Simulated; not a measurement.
Theory: DFT PBE, scalar-relativistic, plane waves, PAW. Settings: cutoff 420 eV, Γ-centred meshes spaced at most about 0.3 Å⁻¹, and about 0.25 Å⁻¹ or finer for metals (2π included), Gaussian smearing. Spin is collinear in cells that carry moments; the others ran without spin or lost their moments.

Temperature and zero-point effects are left out.

Two forms of TiCuF4 were relaxed alike.

1. (parallel moments up to 0.8 μB)

```
CELL_PARAMETERS angstrom
3.56672 0.00000 0.00000
0.00000 3.56672 0.00000
0.00000 0.00000 5.35749
ATOMIC_POSITIONS crystal
Ti 0.00000 0.00000 0.00000
Cu 0.50000 0.50000 0.50000
F 0.00000 0.50000 0.77933
F 0.50000 0.00000 0.77933
F 0.00000 0.50000 0.22067
F 0.50000 0.00000 0.22067
```

2. (no moments)

```
CELL_PARAMETERS angstrom
5.32746 0.00000 0.00000
0.00000 5.32746 0.00000
0.00000 0.00000 2.97536
ATOMIC_POSITIONS crystal
Ti 0.50000 0.50000 0.00000
Cu 0.00000 0.00000 0.00000
F 0.26451 0.26451 0.79217
F 0.73549 0.73549 0.79217
F 0.26451 0.73549 0.20783
F 0.73549 0.26451 0.20783
```

Question: Which is lower in energy, and by how much?

Answer: Cell 2 is lower, by 48 meV/atom. Cell 1 has Ti and Cu ordered on fluorite sites, space group P4/mmm (No. 123), 11.4 Å³/atom and no gap on its mesh; cell 2 has space group P-42m (No. 111), 14.1 Å³/atom and no gap. Counting F atoms around Cu and Ti (those within 1.25 times the shortest such distance or 1.15 times the sum of covalent radii; the shortest distance is added where it is long for a bond), cell 1 has Ti 8, Cu 8 from 2.3 Å and cell 2 has Ti 4, Cu 4. Their magnetic states differ too. The lower one is the more open, so pressure narrows the difference. Both come from invented guesses. The lowest form computed isn't among them: it has Ti and Cu ordered on rutile sites, space group Cmmm (No. 65), 13.5 Å³/atom and lies 66 meV/atom below the best shown.

In such compounds of Cu and Ti a zero gap at this level may well be an artefact, since no Hubbard U is applied. The magnetic state reached may not be the lowest. Cells relaxed within their symmetry can be saddle points. Some types were kept out of the candidates beforehand, so the set may lack a known form.
